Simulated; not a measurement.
All numbers below come from an electronic-structure code, DFT PBE, scalar-relativistic, plane waves, PAW. All cells share a 420 eV cutoff and Γ-centred k meshes spaced about 0.3 Å⁻¹ or finer (0.25 for metals, 2π included). Collinear spin where magnetic atoms keep a moment.

All energies are static (0 K, no zero-point motion).

Two relaxed structures of RbMnF4:

1. (ferromagnetic moments up to 3.2 μB)

```yaml
crystal:
  lattice:
    - [3.96639, 0.00000, 0.00000]
    - [0.00000, 3.96639, 0.00000]
    - [0.00000, 0.00000, 6.38766]
  atoms:
    - { symbol: Rb, position: [0.50000, 0.50000, 0.50000] }
    - { symbol: Mn, position: [0.00000, 0.00000, 0.00000] }
    - { symbol: F, position: [0.50000, 0.00000, 0.00000] }
    - { symbol: F, position: [0.00000, 0.50000, 0.00000] }
    - { symbol: F, position: [0.00000, 0.00000, 0.29111] }
    - { symbol: F, position: [0.00000, 0.00000, 0.70889] }
```

2. (ferromagnetic moments up to 3.1 μB)

```yaml
crystal:
  lattice:
    - [4.02116, -4.08678, 0.00000]
    - [4.02116, 4.08678, 0.00000]
    - [0.00000, 0.00000, 3.31098]
  atoms:
    - { symbol: Rb, position: [0.00000, 0.00000, 0.00000] }
    - { symbol: Mn, position: [0.50000, 0.50000, 0.50000] }
    - { symbol: F, position: [0.65535, 0.34465, 0.00000] }
    - { symbol: F, position: [0.34465, 0.65535, 0.00000] }
    - { symbol: F, position: [0.27494, 0.27494, 0.50000] }
    - { symbol: F, position: [0.72506, 0.72506, 0.50000] }
```

Question: Which would you expect to be lower, and how large is the difference?

Answer: Cell 1 is lower, by 74 meV/atom. Cell 1 has space group P4/mmm (No. 123), 16.7 Å³/atom and no gap on its mesh; cell 2 has Rb and Mn ordered on rutile sites, space group Cmmm (No. 65), 18.1 Å³/atom and a gap of 0.52 eV. Counting F atoms around Mn and Rb (those within 1.25 times the shortest such distance or 1.15 times the sum of covalent radii; a plus sign parts nearer from farther groups), cell 1 has Rb 8+8, Mn 6 and cell 2 has Rb 6, Mn 2+4. The denser one is the lower, and pressure would at first widen the difference. Both come from trial cells of a structure search. The part of the Crystallography Open Database at hand lists RbMnF4 in space group No. 14, which no cell shown has.

Kohn–Sham gaps at this level usually fall short of measured ones. No Hubbard U is applied to the open shell of Mn. The magnetic state reached may not be the lowest. In such compounds a missing gap is often an artefact of a semilocal functional without U, since the open shell pins the Fermi level. With atoms moved at random, cell 2 (by 35 meV/atom) fell into a lower structure. Cell 1 had no clear such test and can be a saddle point. Some candidate types were left out of the draw beforehand, so a known form may be missing.

Cost: of two of the runs behind this (PBE cell relaxation; inputs of 6 atoms), the shorter took 5.3 min of wall time and the longer 8.5 min, on one thread of Intel Xeon at 2.5 GHz (Skylake/Cascade Lake). Launch command: `dft run input.yaml --threads 1 --pin off --max-ram 2560MiB --backend cpu --events-out ev --progress --plain --runs-dir out`. The hosts were shared, and the program was a development build.
